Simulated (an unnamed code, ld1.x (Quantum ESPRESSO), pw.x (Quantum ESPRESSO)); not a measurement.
**Equation-of-state test of one TM potential (Zr (Z = 40))**

* Element: zirconium
* Generator: ld1.x (Quantum ESPRESSO) 7.5
* Type: norm-conserving Troullier–Martins (Kleinman–Bylander form)
* Functional: PBE
* Relativity: scalar-relativistic
* Frozen core: [Kr]
* Valence charge: 4
* Reference configuration: 4d3 5s1 5p0
* Partial waves: 5s (bound): rc 2.95 bohr; 5p (bound, empty): rc 4.20 bohr; 4d (bound): rc 1.75 bohr
* Local potential: all-electron potential smoothed inside 3.55 bohr (lloc = -1)
* Core correction: Bessel-smoothed model core, default radius (core density twice the valence density)

Crystal test: bcc Zr in pw.x 7.5, no spin, 13³ k-points, Fermi–Dirac smearing 0.01 Ry, cutoffs 50/200 Ry. The reference is all-electron LAPW (unnamed code) with the same functional, mesh and smearing; V0 and B0 come from Birch–Murnaghan fits to the pressures at five volumes. Errors are pseudo minus all-electron; Δ is the rms difference of the E(V) curves that follow from these fits, minima aligned, over ±6 % about the mean V0. Mesh and smearing are coarse, so the numbers serve the comparison and aren't converged zero-temperature values; the lattice is a test structure that the element need not adopt.

```tsv
V (Å³/atom)	P all-electron (GPa)	P pseudo (GPa)
21.920	4.41	4.73
22.497	1.91	2.10
23.074	-0.34	-0.26
23.651	-2.37	-2.38
24.228	-4.19	-4.27
```

All-electron: a0 = 3.582 Å (V0 = 22.98 Å³/atom), B0 = 86.4 GPa.

Pseudopotential: mean pressure error (GPa): +0.10; a0 (Å): 3.583; a0 error (%): +0.04; B0 error (%): +4.3; Δ (meV/atom): 0.7. The largest radius (4.20 bohr) exceeds half the bond length (2.93 bohr), so the spheres overlap, which is one possible source of error among others. Atomic configuration tests: 1 of 7 tests not solved or not reliable. The logarithmic derivative shows an extra or strongly shifted pseudo pole above the reference energy (s near 1.38 Ry).

Task: At the middle volume, how do free energy and pressure move when the wave cutoff is lowered (ecutrho kept at four times it)?

Result:

```csv
cutoff (Ry),shift of F (meV/atom),shift of P (GPa)
22,+578.3,-11.98
30,+91.4,-2.96
40,+4.4,-0.29
```

The run at the middle volume (84 k-points, 8 iterations) took about 9 s on one core of a shared host (Neoverse-V1, 32 threads, 247 GiB, load 45).
